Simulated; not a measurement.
The cell below belongs to a search over invented structures; it isn't taken from experiment.

Input and command of a plane-wave DFT calculation:

```yaml
crystal:
  lattice:
    - [4.2197798214, 0.0, 0.0]
    - [-2.1098899107, 3.6544365237, 0.0]
    - [0.0, 0.0, 20.4485289993]
  atoms:
    - { symbol: Mg, position: [0.0, 0.0, 0.8372767973] }
    - { symbol: Mg, position: [0.0, 0.0, 0.1627232027] }
    - { symbol: Mg, position: [0.0, 0.0, 0.5] }
    - { symbol: Mg, position: [0.0, 0.0, 0.6687243125] }
    - { symbol: Mg, position: [0.0, 0.0, 0.3312756875] }
    - { symbol: Zn, position: [0.0, 0.0, 0.0] }
    - { symbol: Te, position: [0.3333333333, 0.6666666667, 0.7529739496] }
    - { symbol: Te, position: [0.3333333333, 0.6666666667, 0.0782949547] }
    - { symbol: Te, position: [0.3333333333, 0.6666666667, 0.4156386909] }
    - { symbol: Te, position: [0.6666666667, 0.3333333333, 0.9217050453] }
    - { symbol: Te, position: [0.6666666667, 0.3333333333, 0.2470260504] }
    - { symbol: Te, position: [0.6666666667, 0.3333333333, 0.5843613091] }
basis:
  ecutwfc: 420
kpoints:
  mp_grid: { grid: [12, 12, 2] }
hamiltonian:
  xc: pbe
scf:
  occupations: { method: gaussian, width: 0.02 }
output:
  forces: true
  stress: true
  eigenvalues: true
relax:
  adjacent_minimum: "off"
  f_tol: 0.01
  max_steps: 80
  cell: { stress_tol: 0.05 }
```

```bash
dft run input.yaml --threads 1 --pin off --max-ram 2560MiB --backend cpu --events-out ev --progress --plain --runs-dir out
```

Processor: Arm Neoverse V2, 1 thread, on a host shared with other jobs.

**Question.** How long does it run, and how much memory does it take?

**Answer.** About 4 min, peak memory 1 GiB. It solves 95 bands at 38 k points (after reduction by symmetry) with about 6099 plane waves (on the last cell), in 27 SCF iterations over 4 ionic steps.
